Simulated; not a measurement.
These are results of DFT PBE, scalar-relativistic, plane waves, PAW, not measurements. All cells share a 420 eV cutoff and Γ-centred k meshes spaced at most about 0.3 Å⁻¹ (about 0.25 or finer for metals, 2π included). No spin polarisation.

All energies are static (0 K, no zero-point motion).

Two forms of BiTe5 were relaxed alike.

A.

```xyz
6
Lattice="6.2191 0.0000 0.0000 -3.1095 5.3859 0.0000 0.0000 0.0000 5.7523" Properties=species:S:1:pos:R:3 pbc="T T T"
Bi    0.0000    0.0000    0.0000
Te   -1.5548    2.6929    2.8761
Te    0.0000    3.5906    0.0000
Te    3.1095    1.7953    0.0000
Te    3.1095    0.0000    2.8761
Te    1.5548    2.6929    2.8761
```

B.

```xyz
6
Lattice="7.2853 0.0000 0.0000 0.0000 7.2853 0.0000 0.0000 0.0000 5.8945" Properties=species:S:1:pos:R:3 pbc="T T T"
Bi    3.6426    3.6426    2.9472
Te    5.3040    0.0000    0.0000
Te    1.9813    0.0000    0.0000
Te    0.0000    5.3040    0.0000
Te    0.0000    1.9813    0.0000
Te    3.6426    3.6426    0.0000
```

**Question.** Which is lower in energy, and by how much?

**Answer.** B is lower, by 25 meV/atom. A has the CaCu5 type, space group P6/mmm (No. 191), 32.1 Å³/atom and no gap on its mesh; B has space group P4/mmm (No. 123), 52.1 Å³/atom and no gap. Counting Te atoms around Bi (those within 1.25 times the shortest such distance or 1.15 times the sum of covalent radii; a plus sign parts nearer from farther groups; the shortest distance is added where it is long for a bond), A has Bi 6+12 from 3.6 Å and B has Bi 2. B holds Te–Te units of three or more atoms (shortest 2.80 Å); in A the shortest Te–Te distance is 3.11 Å, near bonding range too. Even the lower one lies +0.43 eV/atom against the reference forms of the elements (uncorrected), so neither is stable at this level. Both come from invented guesses. The lowest form computed isn't among them: it has space group P-62m (No. 189), 31.8 Å³/atom and lies 0.31 eV/atom below the best shown.

For metals, differences of a few meV/atom aren't resolved. No dispersion correction is applied, so the spacing and binding between layers, chains or molecules are poorly described (P4/mmm), and this can change margins and order among such cells. Spin–orbit coupling, which can matter for Bi and Te, is left out. In P6/mmm, P4/mmm an odd number of electrons in the primitive cell allows no gap without spin; a larger cell or a magnetic state could open one. Cells relaxed within their symmetry can be saddle points. Some types were kept out of the candidates beforehand, so the set may lack a known form.

The small gap between A and B, despite their very different volumes, suggests that two unfavourable bonding arrangements nearly balance. The CaCu5 type suits a large, electropositive atom in a network of smaller ones. Bismuth and tellurium differ too little in size and electronegativity to gain much from it, and its high coordination spreads the p electrons over many long contacts. B recovers shorter, more directional p bonds in square Te4 units, but leaves bismuth with only two close tellurium neighbours in a straight Bi–Te chain, far from the roughly octahedral surroundings it has in Bi2Te3.

Openness is not what favours this composition, since the lowest form computed is about as dense as A. That form also remains above the elements, so the lack of stability isn't peculiar to the two guesses. This fits the known chemistry: tellurium-rich Bi–Te mixtures solidify as Bi2Te3 and elemental tellurium, the natural decomposition products of BiTe5. The ordering of A and B therefore ranks two unfavourable arrangements and doesn't identify a likely synthetic target.
